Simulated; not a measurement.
The guess for B6C was made by a generator: random cell by space group and Wyckoff sites (R3, No. 146). Its size is a rough estimate.

```
CELL_PARAMETERS angstrom
2.46612 1.42382 2.93421
-2.46612 1.42382 2.93421
0.00000 -2.84763 2.93421
ATOMIC_POSITIONS crystal
B 0.26354 0.83265 0.46283
B 0.46283 0.26354 0.83265
B 0.83265 0.46283 0.26354
B 0.74459 0.53675 0.98139
B 0.98139 0.74459 0.53675
B 0.53675 0.98139 0.74459
C 0.96038 0.96038 0.96038
```

The calculation used DFT PBE, scalar-relativistic, plane waves, PAW. Cutoff 420 eV, Gaussian smearing, Γ-centred meshes. Cell and atoms relax first on a coarse mesh, the cell is then made exact in the group found at 0.06 to 0.08 Å, and last on a converged mesh; the steps can't lower the symmetry of their start. No spin polarisation.

A guess keeps its type if space group and coordination stay and the shape of the cell changes little (axis ratios within about 15 %, angles within 6°); the volume may change.

Problem. Will the relaxed cell still be of the starting type?

Solution. It doesn't keep its type. The symmetry goes from R3 (No. 146) to R3m (No. 160). The volume per atom grows by 7.2 %, from 8.8 to 9.5 Å³. The shortest distance goes from 1.24 Å (B–B) to 1.63 Å (B–C). Counting neighbours within 15 % of an atom's shortest distance, the start has B 1, C 9 and the end B 4/6, C 6. In detail, at the end around B on its first site lie 1 C at 1.63 Å and 3 B at 1.70–1.71 Å; around B on its second site lie 3 B at 1.70–1.71 Å, 1 C at 1.73 Å and 2 B at 1.83 Å; C is surrounded by 3 B at 1.63 Å and 3 B at 1.73 Å.

```
CELL_PARAMETERS angstrom
2.64981 1.52987 2.72571
-2.64981 1.52987 2.72571
0.00000 -3.05974 2.72571
ATOMIC_POSITIONS crystal
B 0.26543 0.73905 0.73905
B 0.73905 0.26543 0.73905
B 0.73905 0.73905 0.26543
B 0.60266 0.60266 0.94760
B 0.94760 0.60266 0.60266
B 0.60266 0.94760 0.60266
C 0.88567 0.88567 0.88567
```

The last run used a 12×12×12 mesh for its 7-atom cell and Gaussian smearing of 0.10 eV. A later test with randomly moved atoms came back to the same energy, though modes that don't fit the test's cell weren't probed. Another cell of the same search, in P1, lies 214 meV/atom lower, so this cell isn't the stable form at this level.

In counts of neighbours, a slash parts the counts of unlike sites.

Wall time of the runs with 7 atoms in the input, where recorded: PBE single point (2 runs), 33 s each; PBE cell relaxation (3 runs), 64 s to 7.4 min each. They ran on one thread of Arm Neoverse N1. Launch command: `dft run input.yaml --threads 1 --pin off --max-ram 2560MiB --backend cpu --events-out ev --progress --plain --runs-dir out`. The times give a sense of scale, and aren't a controlled comparison. The hosts were shared, and the program was a development build.
